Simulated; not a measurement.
# TaSe2: the cost of one run

Computed with an electronic-structure code (DFT PBE+U (U_eff = 1 eV on Ta d), plane waves, PAW, no spin–orbit coupling unless a run says so, unless a step's input says otherwise).

**1. The starting structure**

Symmetry: Fm-3m, No. 225, cubic system. Conventional cell: a = 6.375 Å, b = 6.375 Å, c = 6.375 Å, α = 90.00°, β = 90.00°, γ = 90.00°. Ta (site symmetry m-3m) is surrounded by 8 Se at 2.76 Å. Se (site symmetry -43m) has 4 Ta at 2.76 Å in its first shell of neighbours.

Coordinates:

```
CELL_PARAMETERS angstrom
0.00000 3.18769 3.18769
3.18769 0.00000 3.18769
3.18769 3.18769 0.00000
ATOMIC_POSITIONS crystal
Ta 0.00000 0.00000 0.00000
Se 0.25000 0.25000 0.25000
Se 0.75000 0.75000 0.75000
```

Magnetic order typed: ferromagnetic.

An earlier series on this cell reached its lowest free state from «random orbitals: single harmonics, first filling», perhaps among other starts.

**2. Random orbitals: single harmonics, second filling**

input.yaml reads:

```yaml
crystal:
  lattice:
    - [0.0, 3.18769231, 3.18769231]
    - [3.18769231, 0.0, 3.18769231]
    - [3.18769231, 3.18769231, 0.0]
  atoms:
    - { symbol: Ta, position: [0.0, 0.0, 0.0], spin: 1.0 }
    - { symbol: Se, position: [0.25, 0.25, 0.25] }
    - { symbol: Se, position: [0.75, 0.75, 0.75] }
basis:
  ecutwfc: 420
  ecutrho_ratio: 4
kpoints:
  mp_grid: { grid: [5, 5, 5] }
hamiltonian:
  xc: pbe
  hubbard:
    sites:
      - { site: 0, l: d, u_eff: 1.0, starting_ns: [{ spin: up, occupation_matrix: s0up }, { spin: down, occupation_matrix: s0down }] }
    occupation_matrices:
      s0up:
        matrix:
          - [0.97, 0.0, 0.0, 0.0, 0.0]
          - [0.0, 0.02, 0.0, 0.0, 0.0]
          - [0.0, 0.0, 0.02, 0.0, 0.0]
          - [0.0, 0.0, 0.0, 0.02, 0.0]
          - [0.0, 0.0, 0.0, 0.0, 0.02]
      s0down:
        matrix:
          - [0.02, 0.0, 0.0, 0.0, 0.0]
          - [0.0, 0.02, 0.0, 0.0, 0.0]
          - [0.0, 0.0, 0.02, 0.0, 0.0]
          - [0.0, 0.0, 0.0, 0.02, 0.0]
          - [0.0, 0.0, 0.0, 0.0, 0.02]
    ns_hold: { iters: 12 }
scf:
  occupations: { method: gaussian, width: 0.05 }
  lower_state_search: "off"
  max_iter: 150
output:
  forces: true
  stress: true
  eigenvalues: true
  populations: true
  hubbard: { sites: [{ site: 0, l: d }] }
magnetization:
  spin_polarized: true
```

The typed matrices put 0.97 on the chosen orbitals and 0.02 on the others, and are held for 12 cycles.

The run is started by

```
$ dft run input.yaml --threads 2 --pin off --max-ram 3072MiB --backend cpu --events-out ev --progress --plain --runs-dir out
```

Q: Estimate wall time and peak memory on 2 threads of Arm Neoverse N1, shared host.

About 16 s, with a peak of 0.4 GiB.
